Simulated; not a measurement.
All numbers below come from DFT PBE, scalar-relativistic, plane waves, PAW. All cells share a 420 eV cutoff and Γ-centred k meshes spaced about 0.3 Å⁻¹ or finer (0.25 for metals, 2π included). No spin polarisation.

Temperature and zero-point effects are left out.

Two forms of Be₂Re₂Ge₃P₂ were relaxed alike.

A.

```cif
data_structure
_symmetry_space_group_name_H-M 'P-3m1'
_symmetry_Int_Tables_number 164
_cell_length_a 3.0198
_cell_length_b 3.0198
_cell_length_c 16.5994
_cell_angle_alpha 90.000
_cell_angle_beta 90.000
_cell_angle_gamma 120.000
_cell_volume 131.09
loop_
_atom_site_label
_atom_site_type_symbol
_atom_site_symmetry_multiplicity
_atom_site_Wyckoff_symbol
_atom_site_fract_x
_atom_site_fract_y
_atom_site_fract_z
_atom_site_occupancy
Be1 Be 2 d 0.33333 0.66667 0.60539 1
Re1 Re 2 d 0.33333 0.66667 0.93299 1
Ge1 Ge 2 d 0.33333 0.66667 0.29104 1
Ge2 Ge 1 b 0.00000 0.00000 0.50000 1
P1 P 2 c 0.00000 0.00000 0.16516 1
```

B.

```cif
data_structure
_symmetry_space_group_name_H-M 'P-3m1'
_symmetry_Int_Tables_number 164
_cell_length_a 3.0184
_cell_length_b 3.0184
_cell_length_c 16.0107
_cell_angle_alpha 90.000
_cell_angle_beta 90.000
_cell_angle_gamma 120.000
_cell_volume 126.32
loop_
_atom_site_label
_atom_site_type_symbol
_atom_site_symmetry_multiplicity
_atom_site_Wyckoff_symbol
_atom_site_fract_x
_atom_site_fract_y
_atom_site_fract_z
_atom_site_occupancy
Be1 Be 2 c 0.00000 0.00000 0.13886 1
Re1 Re 2 d 0.33333 0.66667 0.62409 1
Ge1 Ge 2 d 0.33333 0.66667 0.25417 1
Ge2 Ge 1 b 0.00000 0.00000 0.50000 1
P1 P 2 d 0.33333 0.66667 0.95107 1
```

Question: Which arrangement of the elements on these sites is preferred, and by what margin?

Answer: A is lower, by 104 meV/atom. The two share one framework of sites and differ in which element sits where. A has space group P-3m1 (No. 164), 14.6 Å³/atom and no gap on its mesh; B has space group P-3m1 (No. 164), 14.0 Å³/atom and no gap. Counting Be, Ge or Re atoms around P (for each partner element, those within 1.25 times its shortest distance or 1.15 times the sum of covalent radii, where it is the nearest in units of that sum or under 1.3; a plus sign parts groups by distance over the sum of covalent radii), A has P 3+3 and B has P 3. B holds P–P nets (shortest 2.34 Å); in A the shortest P–P distance is 3.02 Å. The lower one is the more open, so pressure narrows the difference. Even the lower one lies +0.25 eV/atom against the reference forms of the elements (uncorrected), so neither is stable at this level. In A, around Be lie 6 Ge at 2.45–2.47 Å and 6 Be at 3.02 Å; around Re lie 3 P at 2.39 Å, 3 Re at 2.83 Å and 6 Re at 3.02 Å; Ge on a site of symmetry 3m is surrounded by 3 Be at 2.45 Å, 3 P at 2.72 Å and 6 Ge at 3.02 Å; P has 3 Re at 2.39 Å, 3 Ge at 2.72 Å and 6 P at 3.02 Å; 1 more site not described. In B, Be has 3 P at 2.26 Å and 3 Ge at 2.54 Å; Re is surrounded by 6 Ge at 2.61–2.64 Å and 6 Re at 3.02 Å; Ge on a site of symmetry 3m is surrounded by 3 Be at 2.54 Å, 3 Re at 2.61 Å and 6 Ge at 3.02 Å; P is surrounded by 3 Be at 2.26 Å and 3 P at 2.34 Å; 1 more site not described. Both come from invented guesses. The lowest form computed isn't among them: it has space group P-3m1 (No. 164), 14.2 Å³/atom and lies 45 meV/atom below the best shown.

These runs have no spin–orbit coupling, which can matter for Re.

Wall-clock times, where recorded: PBE cell relaxation (8 runs, 9 atoms), 53 s to 3.6 min each on one thread; PBE phonon run, 7.5 min on 3 threads. They ran on Arm Neoverse V2. Launch command of the longest: `dft run input.yaml --threads 3 --pin off --max-ram 7680MiB --backend cpu --events-out ev --progress --plain --runs-dir out`. This isn't a like-for-like benchmark. The hosts were shared, so the times are rough. The program was a development build.
